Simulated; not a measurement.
## Polymorphs of ScSiS₃

These are results of DFT PBE, scalar-relativistic, plane waves, PAW, not measurements. All cells share a 420 eV cutoff and Γ-centred k meshes spaced at most about 0.3 Å⁻¹ (about 0.25 or finer for metals, 2π included). Cells run with spin keep no moment; the others have no spin polarisation.

The zero of energy is the elements' standard structures at the same level; no fitted shifts are applied.

All energies are static (0 K, no zero-point motion). Larger cells and other orderings weren't all tried, so the list isn't exhaustive. The k mesh leaves some 4 meV/atom of noise in the energy of each metallic cell. No dispersion correction is applied, so the spacing and binding between layers, chains or molecules are poorly described (P3m1, P4/mmm at 20.8 Å³/atom), and this can change margins and order among such cells. In P4mm, P3m1, Pm-3m at 18.5 Å³/atom, Pm-3m at 23.3 Å³/atom, P4/mmm at 20.8 Å³/atom an odd number of electrons in the primitive cell allows no gap without spin; a larger cell or a magnetic state could open one. A magnetic state wasn't ruled out in cells without spin, among them P4mm, P3m1, Pm-3m at 18.5 Å³/atom, Pm-3m at 23.3 Å³/atom, P4/mmm at 20.8 Å³/atom. The reference form of S is held partly by dispersion forces, which this level lacks.

Invented guesses were relaxed alike, and ends that match in structure were merged. ΔE counts from the first row. Coordination counts S atoms around Sc and Si (those within 1.25 times the shortest such distance or 1.15 times the sum of covalent radii, 1.27 where that leaves under three; the shortest distance is added where it exceeds 1.18 times the sum of covalent radii). The ends were matched against large subsets of the Crystallography Open Database and the Materials Project, so a missing match doesn't prove that a structure is unreported.

```
#         reached from               type and space group  atoms  Å³/atom            coordination  ΔE (meV/atom)  gap on mesh (eV)  in databases
1  RbSeBr3 type (P4mm)                      P4mm (No. 99)      5     21.2              Sc 4, Si 5              0              0.00      no match
2          random cell                   P4/mmm (No. 123)      5     25.4              Sc 6, Si 4            369              0.00      no match
3          random cell                     P3m1 (No. 156)      5     44.7              Sc 3, Si 3            377              0.00      no match
4  YbNiH3 type (Pm-3m)  cubic perovskite, Pm-3m (No. 221)      5     18.5             Sc 12, Si 6            387              0.00      no match
5          random cell  cubic perovskite, Pm-3m (No. 221)      5     23.3  Sc 6, Si 12 from 3.5 Å            711              0.00      no match
6          random cell                   P4/mmm (No. 123)      5     20.8  Sc 2, Si 10 from 3.6 Å           1417              0.00      no match
```

The lowest: Space group P4mm (No. 99), tetragonal, a = 4.349 Å, c = 5.615 Å. Sc has 4 S at 2.58 Å; Si is surrounded by 1 S at 2.13 Å and 4 S at 2.31 Å; around S on a site of symmetry 2mm lie 2 Si at 2.31 Å and 2 Sc at 2.58 Å; S on a site of symmetry 4mm has 1 Si at 2.13 Å. Its energy over the elements is −0.87 eV/atom. Whether it is stable depends on the other phases of the system, which aren't compared here. An observed structure of this formula, if there is one, may be missing.

```yaml
crystal:
  lattice:
    - [4.34890, 0.00000, 0.00000]
    - [0.00000, 4.34890, 0.00000]
    - [0.00000, 0.00000, 5.61472]
  atoms:
    - { symbol: Sc, position: [0.50000, 0.50000, 0.15753] }
    - { symbol: Si, position: [0.00000, 0.00000, 0.54571] }
    - { symbol: S, position: [0.00000, 0.50000, 0.40473] }
    - { symbol: S, position: [0.00000, 0.00000, 0.92583] }
    - { symbol: S, position: [0.50000, 0.00000, 0.40473] }
```

The second: Space group P4/mmm (No. 123), tetragonal, a = 5.059 Å, c = 4.965 Å. Around Sc lie 6 S at 2.48–2.53 Å; Si has 4 S at 2.53 Å; around S on a site of symmetry mmm lie 2 Sc at 2.53 Å and 2 Si at 2.53 Å; S on a site of symmetry 4/mmm has 2 Sc at 2.48 Å. Counting S atoms around Sc and Si, the first has Sc 4, Si 5 and the second has Sc 6, Si 4. Cells relaxed within their symmetry can be saddle points. Some candidate types were left out of the draw beforehand, so a known form may be missing.
